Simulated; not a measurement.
## Hf2Ni: from a trial structure to a relaxed crystal

The calculation used DFT PBE, scalar-relativistic, plane waves, PAW. Cutoff 420 eV, Γ-centred k mesh, Gaussian smearing, no spin polarisation in the final step.

The start puts Hf2Ni on the beta-cristobalite structure type (Fd-3m, No. 227), with Ni in place of Si, Hf in place of O, at a guessed volume.

```
CELL_PARAMETERS angstrom
0.00000 3.97030 3.97030
3.97030 0.00000 3.97030
3.97030 3.97030 0.00000
ATOMIC_POSITIONS crystal
Hf 0.62500 0.62500 0.62500
Hf 0.12500 0.62500 0.62500
Hf 0.62500 0.62500 0.12500
Hf 0.62500 0.12500 0.62500
Ni 0.50000 0.50000 0.50000
Ni 0.75000 0.75000 0.75000
```

Cell and atoms relax at zero pressure; the relaxation can't lower the symmetry of the start. After a coarse first stage the cell is made exact in the group found at 0.06 Å.

Energies over the elements count from the elements' standard structures at the same level, with no empirical corrections.

(1) Which crystal results?

(2) What are its volume, energy, density and gap?

Results:

(1) It keeps Fd-3m (No. 227). The result has the beta-cristobalite structure. Conventional cell: a = 10.876 Å. Around Hf lie 2 Ni at 2.35 Å; around Ni lie 4 Hf at 2.35 Å.

```xyz
6
Lattice="0.0000 5.4379 5.4379 5.4379 0.0000 5.4379 5.4379 5.4379 0.0000" Properties=species:S:1:pos:R:3 pbc="T T T"
Hf    6.7974    6.7974    6.7974
Hf    6.7974    4.0784    4.0784
Hf    4.0784    4.0784    6.7974
Hf    4.0784    6.7974    4.0784
Ni    5.4379    5.4379    5.4379
Ni    8.1569    8.1569    8.1569
```

(2) The volume per atom is 53.60 Å³, the density is 4.29 g/cm³ and the energy over the elements is 2.14 eV/atom. The gap on the 6×6×6 mesh is 0 eV (a metal).

The final run used a 6×6×6 mesh on its 6-atom cell and 0.10 eV smearing. For metals, differences of a few meV/atom aren't resolved. Spin–orbit coupling is left out. A structure relaxed within its symmetry needn't be a true minimum.

Cost: 3 runs of about 4.5 core-minutes in all, on Intel Xeon Platinum 8488C (Sapphire Rapids) (shared hosts).